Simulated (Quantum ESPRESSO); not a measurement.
# 2H-WS2, layer by layer, part 2 of 8

Aim: screening, gap and ionisation potential of 2H-WS2 against the number of layers.

Quantum ESPRESSO 7.5; plane-wave DFT, PBE, GBRV ultrasoft pseudopotentials.

So far. Step 2 (Variable-cell relaxation, 1 layer):  The last row is no step: it is a fresh SCF in the final cell with a new plane-wave basis, +1 meV from the row before.

## Step 3: SCF with pw.x, 1 layer: no field

The zero-field run is the reference. tefield and dipfield are on already, so that all runs share k-points and boundary.

Level of this step: plane-wave DFT, PBE, GBRV ultrasoft pseudopotentials (Quantum ESPRESSO 7.5).

The input, n1.f0.in:

```
&control
  prefix = 'n1.f0'
  outdir = './out'
  pseudo_dir = './pseudo'
  calculation = 'scf'
  tprnfor = .true.
  tefield = .true.
  dipfield = .true.
/
&system
  ibrav = 0
  nat = 3
  ntyp = 2
  ecutwfc = 40
  ecutrho = 200
  occupations = 'smearing'
  smearing = 'fd'
  degauss = 0.004
  edir = 3
  emaxpos = 0.97
  eopreg = 0.04
  eamp = 0.0
  nbnd = 17
/
&electrons
  conv_thr = 1e-09
  mixing_beta = 0.4
  electron_maxstep = 120
  mixing_mode = 'plain'
/
ATOMIC_SPECIES
  S   32.0600  s_pbe_v1.4.uspp.F.UPF
  W   183.8400  w_pbe_v1.2.uspp.F.UPF
CELL_PARAMETERS angstrom
  3.15954537600000 0.00000000000000 0.00000000000000
  -1.57977268800000 2.73624656000000 0.00000000000000
  0.00000000000000 0.00000000000000 20.47562023200000
ATOMIC_POSITIONS crystal
  S   0.333333333300 0.666666666700 0.422975090900
  W   0.000000000000 0.000000000000 0.500000000000
  S   0.333333333300 0.666666666700 0.577024909100
K_POINTS automatic
  12 12 1 0 0 0
```

Launch:

```console
OMP_NUM_THREADS=1 mpirun -n 4 pw.x -nk 4 -in n1.f0.in > n1.f0.out
```

The program printed:

```text
[banner, memory and clock lines left out]
Program PWSCF v.7.5 starts
[citation notice left out]

[...]
bravais-lattice index     =            0
     lattice parameter (alat)  =       5.9707  a.u.
     unit-cell volume          =    1194.5752 (a.u.)^3
     number of atoms/cell      =            3
     number of atomic types    =            2
     number of electrons       =        26.00
     number of Kohn-Sham states=           17
     kinetic-energy cutoff     =      40.0000  Ry
     charge density cutoff     =     200.0000  Ry
     scf convergence threshold =      1.0E-09
     mixing beta               =       0.4000
     number of iterations used =            8  plain     mixing
     Exchange-correlation= SLA  PW   PBE  PBE
                           (   1   4   3   4   0   0   0)

[...]
PseudoPot. # 1 for S  read from file:
     ./pseudo/s_pbe_v1.4.uspp.F.UPF
     Pseudo is Ultrasoft + core correction, Zval =  6.0
     Generated by new atomic code, or converted to UPF format
     Using radial grid of  907 points,  6 beta functions with:
                l(1) =   0
                l(2) =   0
                l(3) =   1
                l(4) =   1
                l(5) =   2
                l(6) =   2
     Q(r) pseudized with  8 coefficients,  rinner =    1.300   1.300   1.300
                                                       1.300   1.300

     PseudoPot. # 2 for W  read from file:
     ./pseudo/w_pbe_v1.2.uspp.F.UPF
     Pseudo is Ultrasoft + core correction, Zval = 14.0
     Generated by new atomic code, or converted to UPF format
     Using radial grid of  923 points,  8 beta functions with:
                l(1) =   0
                l(2) =   0
                l(3) =   0
                l(4) =   1
                l(5) =   1
                l(6) =   2
                l(7) =   2
                l(8) =   3
     Q(r) pseudized with  6 coefficients,  rinner =    1.350   1.350   1.350
                                                       1.350   1.350   1.350
                                                       1.350

     atomic species   valence    mass     pseudopotential
     S                 6.00    32.06000     S ( 1.00)
     W                14.00   183.84000     W ( 1.00)

     No symmetry found

[...]
number of k points=    74  Fermi-Dirac smearing, width (Ry)=  0.0040
[...]
Dense  grid:    57229 G-vectors     FFT dimensions: (  27,  27, 180)

     Smooth grid:    40667 G-vectors     FFT dimensions: (  25,  25, 160)

     Initial potential from superposition of free atoms

     starting charge      25.8996, renormalised to      26.0000

     negative rho (up, down):  6.572E-02 0.000E+00

     Adding external electric field

     Computed dipole along edir(3) :
        Dipole               -0.0000 Ry au,         -0.0000 Debye
        Dipole field         -0.0000 Ry au,

        Potential amp.        0.0000 Ry
        Total length         37.1456 bohr

     Starting wfcs are   21 randomized atomic wfcs

     per-process dynamical memory:    66.7 Mb

     Self-consistent Calculation

     iteration #  1     ecut=    40.00 Ry     beta= 0.40
     Davidson diagonalization with overlap
     ethr =  1.00E-02,  avg # of iterations =  2.8

     Threshold (ethr) on eigenvalues was too large:
     Diagonalizing with lowered threshold

     Davidson diagonalization with overlap
     ethr =  3.18E-04,  avg # of iterations =  2.5

     negative rho (up, down):  6.656E-02 0.000E+00

     Adding external electric field

     Computed dipole along edir(3) :
        Dipole               -0.0000 Ry au,         -0.0000 Debye
        Dipole field         -0.0000 Ry au,

        Potential amp.        0.0000 Ry
        Total length         37.1456 bohr

     total energy              =    -207.50329253 Ry
     estimated scf accuracy    <       0.09886868 Ry

     iteration #  2     ecut=    40.00 Ry     beta= 0.40
[...]
negative rho (up, down):  6.770E-02 0.000E+00

[...]
Dipole                0.0000 Ry au,          0.0001 Debye
[...]
total energy              =    -207.50890897 Ry
     estimated scf accuracy    <       0.01981498 Ry

     iteration #  3     ecut=    40.00 Ry     beta= 0.40
[...]
negative rho (up, down):  6.816E-02 0.000E+00

[...]
Dipole               -0.0000 Ry au,         -0.0001 Debye
[...]
total energy              =    -207.51221794 Ry
     estimated scf accuracy    <       0.01660148 Ry

     iteration #  4     ecut=    40.00 Ry     beta= 0.40
[...]
negative rho (up, down):  6.892E-02 0.000E+00

[...]
Dipole                0.0003 Ry au,          0.0007 Debye
[...]
total energy              =    -207.51404950 Ry
     estimated scf accuracy    <       0.00116985 Ry

     iteration #  5     ecut=    40.00 Ry     beta= 0.40
[...]
negative rho (up, down):  6.900E-02 0.000E+00

[...]
Dipole               -0.0008 Ry au,         -0.0019 Debye
[...]
total energy              =    -207.51422117 Ry
     estimated scf accuracy    <       0.00043073 Ry

     iteration #  6     ecut=    40.00 Ry     beta= 0.40
[...]
negative rho (up, down):  6.898E-02 0.000E+00

[...]
Dipole                0.0023 Ry au,          0.0059 Debye
[...]
total energy              =    -207.51427876 Ry
     estimated scf accuracy    <       0.00001354 Ry

[...]
iteration #  9     ecut=    40.00 Ry     beta= 0.40
[...]
negative rho (up, down):  6.889E-02 0.000E+00

[...]
Dipole                0.0000 Ry au,          0.0001 Debye
[...]
total energy              =    -207.51428747 Ry
     estimated scf accuracy    <       0.00000022 Ry

     iteration # 10     ecut=    40.00 Ry     beta= 0.40
[...]
negative rho (up, down):  6.888E-02 0.000E+00

[...]
Dipole               -0.0000 Ry au,         -0.0000 Debye
[...]
total energy              =    -207.51428764 Ry
     estimated scf accuracy    <       0.00000004 Ry

     iteration # 11     ecut=    40.00 Ry     beta= 0.40
[...]
negative rho (up, down):  6.887E-02 0.000E+00

[...]
Dipole               -0.0000 Ry au,         -0.0000 Debye
[...]
total energy              =    -207.51428763 Ry
     estimated scf accuracy    <       0.00000004 Ry

     iteration # 12     ecut=    40.00 Ry     beta= 0.40
[...]
negative rho (up, down):  6.887E-02 0.000E+00

[...]
Dipole                0.0000 Ry au,          0.0001 Debye
[...]
End of self-consistent calculation

          k = 0.0000 0.0000 0.0000 (  5033 PWs)   bands (ev):

   -74.6510 -38.9037 -38.7250 -38.7250 -15.4596 -13.8300  -7.0552  -3.4360
    -3.4360  -2.8275  -2.1899  -2.1899  -0.7647   2.3096   2.3096   2.4383
     2.4383

          k = 0.0000 0.0962 0.0000 (  5041 PWs)   bands (ev):

   -74.6498 -38.8994 -38.7496 -38.7307 -15.3422 -13.7859  -6.9141  -3.7410
    -3.3208  -3.1927  -2.3748  -2.0347  -0.8136   2.1414   2.2075   2.3345
     2.5255

[...]
the Fermi energy is     0.3180 ev

!    total energy              =    -207.51428763 Ry
     estimated scf accuracy    <          8.1E-10 Ry
     smearing contrib. (-TS)   =      -0.00000000 Ry
     internal energy E=F+TS    =    -207.51428763 Ry

     The total energy is F=E-TS. E is the sum of the following terms:
     one-electron contribution =   -1161.79241387 Ry
     hartree contribution      =     580.54256194 Ry
     xc contribution           =     -58.21088507 Ry
     ewald contribution        =     431.94644937 Ry
     electric field correction =       0.00000000 Ry

     convergence has been achieved in  12 iterations

     negative rho (up, down):  6.887E-02 0.000E+00

     Forces acting on atoms (cartesian axes, Ry/au):

     atom    1 type  1   force =     0.00000003   -0.00000000   -0.00419684
     atom    2 type  2   force =    -0.00000009   -0.00000009   -0.00000516
     atom    3 type  1   force =     0.00000006    0.00000009    0.00420200

     Total force =     0.005939     Total SCF correction =     0.000120

[...]
```

The job ended after 37 s (4 MPI ranks of Arm Neoverse V1, shared host; peak memory 0.72 GiB; 2.5 min of CPU time).

Numbers from this step:

```
free energy                          : -2823.3757 eV
Fermi energy                         : 0.318 eV
dipole along the normal              : 2.08e-5 e·Å
valence top, on the run's zero       : -0.6257 eV
conduction bottom, on the run's zero : 1.296 eV
gap by band count                    : 1.922 eV
```

The run needed 12 iterations to bring the estimated error under 1e-09 Ry; the largest force on any atom, held or free, is 0.11 eV/Å.

## Step 4: Electrostatic potential, 1 layer

plot_num = 11 writes the bare and Hartree potential. It leaves out exchange and correlation, which fade slowly, so it flattens close to the surface.

The input, n1.f0.pot.in:

```
&inputpp
  prefix = 'n1.f0'
  outdir = './out'
  filplot = 'n1.f0.pot.dat'
  plot_num = 11
/
```

Launch:

```console
OMP_NUM_THREADS=1 mpirun -n 4 pp.x -in n1.f0.pot.in > n1.f0.pot.out
```

The program printed:

```text
[banner, memory and clock lines left out]
Program POST-PROC v.7.5 starts

          URL

     ./out/n1.f0.save/

     IMPORTANT: XC functional enforced from input :
     Exchange-correlation= PBE
                           (   1   4   3   4   0   0   0)
     Any further DFT definition will be discarded
     Please, verify this is what you really want

     negative rho (up, down):  6.887E-02 0.000E+00

     Adding external electric field

     Computed dipole along edir(3) :
        Dipole                0.0000 Ry au,          0.0001 Debye
        Dipole field          0.0000 Ry au,

        Potential amp.       -0.0000 Ry
        Total length         37.1456 bohr

     Calling punch_plot, plot_num =  11

     Adding external electric field

     Computed dipole along edir(3) :
        Dipole                0.0000 Ry au,          0.0001 Debye
        Dipole field          0.0000 Ry au,

        Potential amp.       -0.0000 Ry
        Total length         37.1456 bohr

     Writing data to file  n1.f0.pot.dat
     Message from routine chdens:
     namelist plot not found or invalid, exiting
```

It took 1.1 s on 4 MPI ranks; peak memory 0.13 GiB; 4 s of CPU time.

This step gave:

| Quantity | Value |
| --- | --- |
| slope of the potential above | 4.25e-5 eV/Å |
| upper vacuum line continued to the top atoms, over the valence top | 5.678 eV |
| slope of the potential below | -3.63e-5 eV/Å |
| lower vacuum line continued to the bottom atoms, over the valence top | 5.679 eV |
| vacuum level at the upper face over the valence top of the mesh | 5.678 eV |
| vacuum level at the lower face over the valence top of the mesh | 5.679 eV |

Electrostatic potential energy of an electron, with the sawtooth; zero at the highest filled level of the SCF mesh. Table of potential energy, planar mean by z:

```
z (Å)  potential energy, planar mean (eV)
  0.0                                5.68
  0.5                                5.68
  1.0                                5.68
  1.5                                5.68
  2.0                                5.68
  2.5                                5.68
  3.0                                5.68
  3.5                                5.68
  4.0                                5.68
  4.5                                5.68
  5.0                                5.68
  5.5                                5.68
  6.0                                5.67
  6.5                                5.62
  7.0                                5.40
  7.5                                4.35
  8.0                              -0.736
  8.5                               -12.2
  9.0                               -10.5
  9.5                               -6.82
 10.0                               -11.6
 10.5                               -11.4
 11.0                               -6.64
 11.5                               -10.9
 12.0                               -11.8
 12.5                              -0.232
 13.0                                4.44
 13.5                                5.42
 14.0                                5.62
 14.5                                5.67
 15.0                                5.68
 15.5                                5.68
 16.0                                5.68
 16.5                                5.68
 17.0                                5.68
 17.5                                5.68
 18.0                                5.68
 18.5                                5.68
 19.0                                5.68
 19.5                                5.68
 20.0                                5.68
```

## Step 5: SCF with pw.x, 1 layer: field 0.1 V/Å

eamp is the field in Hartree atomic units (1 a.u. = 51.42 V/Å). With dipfield on, it is the field in the vacuum beside an isolated sheet. The run starts from the density of the one before.

n1.f1.in is the input of step 3 with these lines changed:

```diff
@@ -1,3 +1,3 @@
 &control
-  prefix = 'n1.f0'
+  prefix = 'n1.f1'
   outdir = './out'
@@ -21,3 +21,3 @@
   eopreg = 0.04
-  eamp = 0.0
+  eamp = 0.00194469
   nbnd = 17
@@ -29,2 +29,3 @@
   mixing_mode = 'plain'
+  startingpot = 'file'
 /
```

Launch:

```console
cp -r out/n1.f0.save out/n1.f1.save
OMP_NUM_THREADS=1 mpirun -n 4 pw.x -nk 4 -in n1.f1.in > n1.f1.out
```

The program printed:

```text
[banner, memory and clock lines left out]
Program PWSCF v.7.5 starts
[...]
number of electrons       =        26.00
     number of Kohn-Sham states=           17
     kinetic-energy cutoff     =      40.0000  Ry
     charge density cutoff     =     200.0000  Ry
[...]
number of k points=    74  Fermi-Dirac smearing, width (Ry)=  0.0040
[...]
Dense  grid:    57229 G-vectors     FFT dimensions: (  27,  27, 180)
[...]
The initial density is read from file :
[...]
negative rho (up, down):  6.887E-02 0.000E+00
[...]
Starting wfcs are   21 randomized atomic wfcs
[...]
negative rho (up, down):  6.893E-02 0.000E+00
[...]
estimated scf accuracy    <       0.00715307 Ry
[...]
negative rho (up, down):  6.894E-02 0.000E+00
[...]
estimated scf accuracy    <       0.07015065 Ry
[...]
negative rho (up, down):  6.893E-02 0.000E+00
[...]
estimated scf accuracy    <       0.00006130 Ry
[...]
negative rho (up, down):  6.892E-02 0.000E+00
[...]
estimated scf accuracy    <       0.00002509 Ry
[...]
negative rho (up, down):  6.891E-02 0.000E+00
[...]
estimated scf accuracy    <       0.00000057 Ry
[...]
negative rho (up, down):  6.890E-02 0.000E+00
[...]
estimated scf accuracy    <       0.00000010 Ry
[...]
negative rho (up, down):  6.887E-02 0.000E+00
[...]
estimated scf accuracy    <       0.00000003 Ry
[...]
negative rho (up, down):  6.887E-02 0.000E+00
[...]
estimated scf accuracy    <          1.7E-09 Ry
[...]
negative rho (up, down):  6.887E-02 0.000E+00
[...]
estimated scf accuracy    <          2.0E-09 Ry
[...]
negative rho (up, down):  6.887E-02 0.000E+00
[...]
Computed dipole along edir(3) :
        Dipole                0.0462 Ry au,          0.1174 Debye
        Dipole field          0.0005 Ry au,
        E field amplitude [Ha a.u.]:  1.9447E-03
        Potential amp.        0.1084 Ry
        Total length         37.1456 bohr
[...]
the Fermi energy is     0.3328 ev
!    total energy              =    -207.51437746 Ry
     estimated scf accuracy    <          1.7E-11 Ry
     smearing contrib. (-TS)   =      -0.00000000 Ry
     internal energy E=F+TS    =    -207.51437746 Ry
[...]
one-electron contribution =   -1161.79203356 Ry
     hartree contribution      =     580.54223680 Ry
     xc contribution           =     -58.21087286 Ry
     ewald contribution        =     431.94644937 Ry
     electric field correction =      -0.00015721 Ry
     convergence has been achieved in  10 iterations
     negative rho (up, down):  6.887E-02 0.000E+00
[...]
Total force =     0.005976     Total SCF correction =     0.000013
[...]
```

It took 34 s on 4 MPI ranks; peak memory 0.43 GiB; 2.3 min of CPU time.

This step gave:

* free energy: -2823.3769 eV
* Fermi energy: 0.3328 eV
* dipole along the normal: 0.02444 e·Å
* valence top, on the run's zero: -0.6109 eV
* conduction bottom, on the run's zero: 1.311 eV

(Continued in part 3 of 8.)

[Logs are printed without paths, hosts, clocks, repeated set-up lines and the standing remarks that a program may print on its own settings, such as how far it seeks lower states.]

[Hosts, paths, dates, database ids (printed as entryN), source tags and the programs' standing remarks are cut or masked in the printed files.]

[Maps of the electrostatic potential energy from the unnamed code leave out the sawtooth potential of an applied field or a dipole correction, so their vacuum need not be flat; planar profiles and work functions include it.]
